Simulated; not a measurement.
Computed with DFT PBE, scalar-relativistic, plane waves, PAW. All cells share a 420 eV cutoff and Γ-centred k meshes spaced at most about 0.3 Å⁻¹ (about 0.25 or finer for metals, 2π included). Spin is collinear.

Each guess is relaxed in cell and atoms at zero pressure, on a coarse mesh first where it starts far from rest and then on a converged one. The steps can't lower the symmetry of the start, but it can rise. Energies are static (0 K, no zero-point motion).

Two unrelaxed guesses for TiGe2Se3:

A. (collinear spin from parallel moments)

```xyz
6
Lattice="4.6880 0.0000 0.0000 -2.3440 4.0599 0.0000 0.0000 0.0000 7.7955" Properties=species:S:1:pos:R:3 pbc="T T T"
Ti    0.0000    0.0000    0.0000
Ge    0.0000    2.7066    3.8978
Ge    2.3440    1.3533    3.8978
Se    0.0000    2.7066    0.0000
Se    2.3440    1.3533    0.0000
Se    0.0000    0.0000    3.8978
```

B. (collinear spin from parallel moments)

```xyz
6
Lattice="4.8311 0.0000 0.0000 -2.4155 4.1838 0.0000 0.0000 0.0000 6.0497" Properties=species:S:1:pos:R:3 pbc="T T T"
Ti    0.0000    0.0000    3.0249
Ge    0.0000    2.7892    1.3257
Ge    2.4156    1.3946    4.7240
Se    0.0000    2.7892    4.3787
Se    2.4156    1.3946    1.6711
Se    0.0000    0.0000    0.0000
```

**Question.** Do they relax into the same structure? If not, which is lower?

**Answer.** No. A ends lower, by 44 meV/atom. A: P6/mmm at 24.7 Å³/atom → P6/mmm at 20.1 Å³/atom; B: P-3m1 at 20.4 Å³/atom → P-3m1 at 19.6 Å³/atom. Counting Se atoms around Ge and Ti (those within 1.25 times the shortest such distance or 1.15 times the sum of covalent radii, 1.27 where that leaves under three; a plus sign parts nearer from farther groups), the end of A has Ti 2+6, Ge 2+3 and the end of B has Ti 8, Ge 1+7. End of A. Conventional cell: a = 5.090 Å, c = 5.366 Å. Around Ti lie 2 Se at 2.68 Å and 6 Se at 2.94 Å; Ge has 2 Se at 2.68 Å, 3 Ge at 2.94 Å and 3 Se at 2.94 Å; Se on a site of symmetry -6m2 has 2 Ge at 2.68 Å, 3 Se at 2.94 Å and 3 Ti at 2.94 Å; 1 more site not described. End of B. Conventional cell: a = 4.940 Å, c = 5.574 Å. Ti has 8 Se at 2.79–2.92 Å and 6 Ge at 3.46 Å; Ge is surrounded by 1 Se at 2.57 Å, 7 Se at 2.97–3.15 Å, 3 Ge at 3.30 Å and 3 Ti at 3.46 Å; Se on a site of symmetry 3m has 1 Ge at 2.57 Å, 3 Ti at 2.92 Å, 4 Ge at 3.01–3.15 Å, 3 Se at 3.10 Å and 3 Se at 3.59 Å; 1 more site not described.

Ends held by symmetry can be saddle points. Another magnetic order may lie lower.
